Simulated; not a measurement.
# Quadrupolar parameters in FeBiO3 at a changed volume

The cell is a COD entry, relaxed with PBE at fixed cell and then changed (volume scaled by 0.98, ions relaxed).

Space group R3c:H (No. 161); a = 5.5423, c = 13.7790 Å, γ = 120.00°.

```
site  Wyckoff  site symmetry       x       y       z
  Fe       6a             3.  0.0000  0.0000  0.2153
  Bi       6a             3.  0.0000  0.0000  0.9948
   O      18b              1  0.7745  0.6791  0.6219
```

One atom of each set is listed; the run and its k-mesh use a cell of 10 atoms with edges of 5.60, 5.60, 5.60 Å.

All values are calculated (DFT, PBE, plane waves and PAW, scalar-relativistic, collinear spin, 420 eV cutoff, Γ-centred 8×8×8 k-points, Fermi–Dirac smearing 0.05 eV), not measured. Start moments as typed (μB): 5 on each Fe, none on the rest. The program fits them to the shells of the files, so those used differ somewhat.

Conventions: |V_zz| ≥ |V_yy| ≥ |V_xx|, η = (V_xx − V_yy)/V_zz, C_Q = eQV_zz/h.

209Bi: I = 9/2, Q = -516.0 mb; ¹⁷O: I = 5/2, Q = -25.58 mb. Quadrupole moments are those of Pyykkö's year-2017 table.

Problem. What field gradients does the calculation give at each kind of site?

Solution. 

| site | atoms | first shell | V_zz (10²¹ V/m²) | η | C_Q (MHz) |
| --- | --- | --- | --- | --- | --- |
| Fe | 2 | 6 O at 1.98–2.04 Å | -0.58 | 0.00 | – |
| Bi | 2 | 6 O at 2.36–2.47 Å | -12.12 | 0.00 | 151 |
| O | 6 | 2 Fe at 1.98–2.04 Å, 2 Bi at 2.36–2.47 Å; also 2 Bi at 3.18–3.31 Å | 3.88 | 0.96 | -2.40 |

An axis of threefold or higher order runs through Fe and Bi, so V_zz lies along it and η is zero.

Fe has no stable isotope with a ground-state quadrupole moment in the table, so no C_Q is given.

With no gap above 0.1 eV, as in a metal, the gradients can converge slowly in k. Spin–orbit coupling is left out, which by the program's warning shifts gradients at and beside heavy atoms such as Bi by some per cent, and by up to a factor of two. Semilocal functionals can leave a metal where correlation in the d or f shell opens a gap in the real compound, and that would change the values at and beside Fe. With these PAW files V_zz is typically within 2 to 3 % of all-electron values, but misses above 10 % occur on Fe. Measured BiFeO3 orders antiferromagnetically, but in this run all moments are parallel, as the start or the cell imposes: fields and spin densities carried over to other atoms belong to this order alone, and gaps, moments and gradients can differ too. Where η is near 1 the sign of V_zz means little.

Run time: the run behind this (10 atoms in its input) took 1.8 min on 4 threads of Intel Xeon Platinum 8488C (Sapphire Rapids), with a peak memory of 1.3 GiB. The command was `dft run input.yaml --threads 4 --pin off --max-ram 8192MiB --backend cpu --events-out ev --progress --plain --runs-dir out`. The host was shared, and the program was a development build.
